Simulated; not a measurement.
**Two states of RbVF$_{3}$**

```
Rb F V
1.0
     4.21266   -0.02244    0.01266
    -0.02244    4.08299   -0.05695
     0.01266   -0.05695    4.14623
Rb F V
1 3 1
Direct
  0.94693 0.99073 0.00558
  0.52759 0.46793 0.95485
  0.95615 0.48285 0.54216
  0.51359 0.99148 0.48493
  0.50167 0.45998 0.50937
```

Method: PBE; PAW, plane waves to 420 eV, 4×5×4 Γ-centred mesh, fermi-dirac occupations (width 0.1 eV), atoms fixed.

State A: V5 up (collinear spin). State B: no moments (no spin polarisation).

Q: Compare the two self-consistent states.

A: State A is lower by 294.7 meV an atom at zero smearing; in free energy at this smearing B lies +271.9 meV an atom from A.

| state | free energy (meV/atom) | largest moment in a small sphere (μB) | net moment (μB/cell) | gap on mesh (eV) | pressure (GPa) | largest force (eV/Å) |
| --- | --- | --- | --- | --- | --- | --- |
| A | 0.0 | 1.98 | 3.00 | 0.66 | 11.5 | 3.65 |
| B | 271.9 | 0.00 | 0.00 | metal | 8.1 | 3.30 |

Origin: a strained cell with displaced atoms, so it need not be a known compound. Caveats: an odd or shifted mesh can miss the band edges, so this level's true gap may be smaller; atoms or cell far from equilibrium; odd electron count without spin polarisation, so a magnetic state may lie lower; correlation that this level lacks may open a gap in such a compound; the k mesh is coarse if the cell is a metal.

Timing: of two timed runs behind this (inputs of 5 atoms), the shorter took 45 s of wall time and the longer 54 s, on one thread (processor not recorded). The program was a development build.
